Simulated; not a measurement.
ThP in the zincblende structure

Method: PBE with spin–orbit coupling; two-component spinors; PAW, 420 eV, Γ-centred 10×10×10 mesh, 0.05 eV Gaussian smearing. The datasets are the program's generated set soft_2.

```
Th P
1.0
     0.00000    3.21530    3.21530
     3.21530    0.00000    3.21530
     3.21530    3.21530    0.00000
Th P
1 1
Direct
  0.00000 0.00000 0.00000
  0.25000 0.25000 0.25000
```

The start was a prototype's sites filled with these elements. The Crystallography Open Database lists the compound in space group Fm-3m (rock salt), so this is a trial structure.

The cell is relaxed to zero pressure at this level.

The cell has space group F-43m (read at 0.01 Å). In it the stress is 0.00, 0.00, 0.00, 0.00, 0.00, 0.00 GPa and the largest force component 0.000 eV/Å. Each change below starts from this cell, without further relaxation. Stress is in GPa, positive in compression, in the order xx, yy, zz, yz, xz, xy; energies are counted from the cell above and are free energies with the smearing's entropy, which match forces and stress in a metal.

**Question.** What happens when atom 1 (Th) is moved by 0.02 Å along z?

**Answer.** The energy changes by 1.4 meV per cell, and the force on it along the shift is -0.144 eV/Å (−F/u = 7.21 eV/Å²). Stress: 0.01, 0.01, 0.00, 0.00, 0.00, 0.52.
```
atom  Fx (eV/Å)     Fy      Fz
 Th1      0.000  0.000  -0.144
  P2      0.000  0.000   0.144
```
In a harmonic crystal the energy would rise by −½F·u = ½ × 7.21 × 0.02² eV = 1.4 meV, which matches.

**Question.** What stress follows from an engineering strain of -2 % in zz, atoms carried along?

**Answer.** 1.35, 1.35, 1.55, 0.00, 0.00, 0.00 GPa; the energy changes by 6.4 meV per cell.
The change of the stress over the strain gives a clamped-atom stiffness of about 78 GPa for this component, a secant value that lies under the elastic constant in tension and over it in compression, by several per cent for each per cent of strain.
In a harmonic crystal the energy would rise by V(½Cε² − σ₀ε), with σ₀ the stress of the unstrained cell, = 6.4 meV, which matches.

Run times: 3 timed runs behind this (inputs of 2 atoms) took 21 to 33 s of wall time each, on 4 threads (processor not recorded). The program was a development build.
